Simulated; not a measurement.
All numbers below come from DFT PBE, scalar-relativistic, plane waves, PAW. All cells share a 420 eV cutoff and Γ-centred k meshes spaced about 0.3 Å⁻¹ or finer (0.25 for metals, 2π included). No spin polarisation.

Relaxed structures of Hg2SbI, with energies over the first row. Coordination counts I or Sb atoms around Hg (for each partner element, those within 1.25 times its shortest distance or 1.15 times the sum of covalent radii, where it is the nearest in units of that sum or under 1.3; a plus sign parts groups by distance over the sum of covalent radii; a slash parts the counts of unlike sites).

```tsv
#	form	sites	V (Å³/atom)	coordination	ΔE (meV/atom)
1	R3m	Hg 3a, 3a; Sb 3a; I 3a	40.2	Hg 1+3/3+1	0
2	P4mm	Hg 2c; Sb 1b; I 1a	35.6	Hg 2+2	68
3	I-4m2	Hg 4e; Sb 2d; I 2a	36.9	Hg 2+1+4	127
4	I4_1/amd	Hg 8e; Sb 4b; I 4a	31.1	Hg 6	137
```

A further structure, relaxed alike:

Space group P6/mmm (No. 191). a = 5.444 Å, b = 5.444 Å, c = 6.165 Å, α = 90.00°, β = 90.00°, γ = 120.00°
| atom | site | symmetry | x | y | z |
| --- | --- | --- | --- | --- | --- |
| Hg | 2c | -6m2 | 0.3333 | 0.6667 | 0.0000 |
| Sb | 1a | 6/mmm | 0.0000 | 0.0000 | 0.0000 |
| I | 1b | 6/mmm | 0.0000 | 0.0000 | 0.5000 |

Problem. Where does it fall in the ranking, and at what energy?

Solution. It falls between rows 2 and 3, 110 meV/atom above row 1, with space group P6/mmm (No. 191) and 39.6 Å³/atom. Counting I or Sb atoms around Hg, this cell has Hg 3 and row 1 has Hg 1+3/3+1. Hg is surrounded by 3 Sb at 3.14 Å and 3 Hg at 3.14 Å; Sb is surrounded by 2 I at 3.08 Å and 6 Hg at 3.14 Å; I is surrounded by 2 Sb at 3.08 Å.

For metals, differences of a few meV/atom aren't resolved. No dispersion correction is applied, so the spacing and binding between layers, chains or molecules are poorly described (R3m, P4mm), and this can change margins and order among such cells. Spin–orbit coupling, which can matter for Hg, I and Sb, is left out. Cells relaxed within their symmetry can be saddle points.

Time and hardware: 5 of the runs behind this (PBE cell relaxation; inputs of 4 to 8 atoms) needed 81 s to 9.7 min of wall time each (median 4.7 min), on one thread of Arm Neoverse V2. Launch command: `dft run input.yaml --threads 1 --pin off --max-ram 2560MiB --backend cpu --events-out ev --progress --plain --runs-dir out`. The hosts were shared, and the program was a development build.
